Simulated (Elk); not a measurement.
Structure and magnetism of virtual metals along a row

Elk 11.2.3 (with local patches), all-electron APW+lo under PBEsol, scalar-relativistic bands without spin–orbit coupling, R·Kmax = 7.5, k spacing 0.17 Å⁻¹, smearing 0.05 to 0.08 eV. Each row is a metal of one kind of atom with the nuclear charge Z (fractional values are virtual atoms), in bcc, fcc and hcp (c/a = 1.62) at the volume given, which was set and not relaxed, so trends mix Z with V. N(EF) comes from the interpolated density of states. Between Z = 23.5 and 28.9 each structure takes the lower of its ferromagnetic and non-magnetic solutions, and antiferromagnetic order, which Cr and Mn prefer, wasn't tried; elsewhere spin is left out. Energies are extrapolated to zero smearing and carry up to 10 meV/atom of mesh noise.

```json
{"Z": "23.79", "V (Å³/atom)": "12.12", "fcc − bcc (meV/atom)": "447", "hcp − bcc (meV/atom)": "?", "moment bcc (μB)": "0.00", "moment fcc (μB)": "0.00", "N(EF) bcc (states/eV)": "0.55", "sphere radius (bohr)": "2.25"}
{"Z": "24.17", "V (Å³/atom)": "11.64", "fcc − bcc (meV/atom)": "310", "hcp − bcc (meV/atom)": "372", "moment bcc (μB)": "0.00", "moment fcc (μB)": "0.00", "N(EF) bcc (states/eV)": "1.00", "sphere radius (bohr)": "2.22"}
{"Z": "24.55", "V (Å³/atom)": "11.36", "fcc − bcc (meV/atom)": "104", "hcp − bcc (meV/atom)": "?", "moment bcc (μB)": "0.00", "moment fcc (μB)": "0.00", "N(EF) bcc (states/eV)": "1.73", "sphere radius (bohr)": "2.20"}
{"Z": "27.07", "V (Å³/atom)": "10.85", "fcc − bcc (meV/atom)": "-99", "hcp − bcc (meV/atom)": "-123", "moment bcc (μB)": "?", "moment fcc (μB)": "1.58", "N(EF) bcc (states/eV)": "1.58", "sphere radius (bohr)": "2.17"}
```

Problem. Give the missing entry: row "24.55", column "hcp − bcc (meV/atom)".

Solution. 144.

Problem. Give the missing entry: row "23.79", column "hcp − bcc (meV/atom)".

Solution. 503.

Problem. Fill in "moment bcc (μB)" for the row "27.07".

Solution. 1.67.

Cost: 24 timed runs behind this took 27 s to 14 min of wall time each (median 2.2 min), on one thread of Arm Neoverse N1. Launch command: `OMP_NUM_THREADS=1 elk`. The hosts were shared with other jobs, which can slow a run.
